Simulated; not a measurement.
# LaBi: the cost of one run

Computed with an electronic-structure code (DFT r²SCAN, scalar-relativistic, plane waves, PAW, unless a step's input says otherwise).

1 further run of the same task is left out (it didn't finish).

## (1) The system as given

The structure is cubic, space group Fm-3m (No. 225). The conventional cell has a = 6.565 Å, b = 6.565 Å, c = 6.565 Å, α = 90.00°, β = 90.00°, γ = 90.00°. La (site symmetry m-3m) is surrounded by 6 Bi at 3.28 Å. Bi (site symmetry m-3m) has 6 La at 3.28 Å as nearest neighbours.

Coordinates:

```xyz
2
Lattice="0.0000 3.2825 3.2825 3.2825 0.0000 3.2825 3.2825 3.2825 0.0000" Properties=species:S:1:pos:R:3 pbc="T T T"
La    3.2825    3.2825    3.2825
Bi    0.0000    0.0000    0.0000
```

At PBE, an earlier run found 2.24 GPa for this cell of 35.368 Å³/atom (8×8×8 mesh), metallic.

## (2) At the given cell

File input.yaml:

```yaml
crystal:
  lattice:
    - [0.0, 3.2824999531, 3.2824999531]
    - [3.2824999531, 0.0, 3.2824999531]
    - [3.2824999531, 3.2824999531, 0.0]
  atoms:
    - { symbol: La, position: [0.5, 0.5, 0.5] }
    - { symbol: Bi, position: [0.0, 0.0, 0.0] }
basis:
  ecutwfc: 500
  ecutrho_ratio: 4
kpoints:
  mp_grid: { grid: [8, 8, 8] }
hamiltonian:
  xc: r2scan
scf:
  occupations: { method: gaussian, width: 0.05 }
output:
  forces: true
  stress: true
  eigenvalues: true
```

Started as:

```bash
$ dft run input.yaml --threads 4 --pin off --max-ram 6144MiB --backend cpu --events-out ev --progress --plain --runs-dir out
```

**Question.** How long does this run take on 4 threads of Arm Neoverse V2, shared host, and how much memory does it need?

About 1.6 s, with a peak of 0.59 GiB.
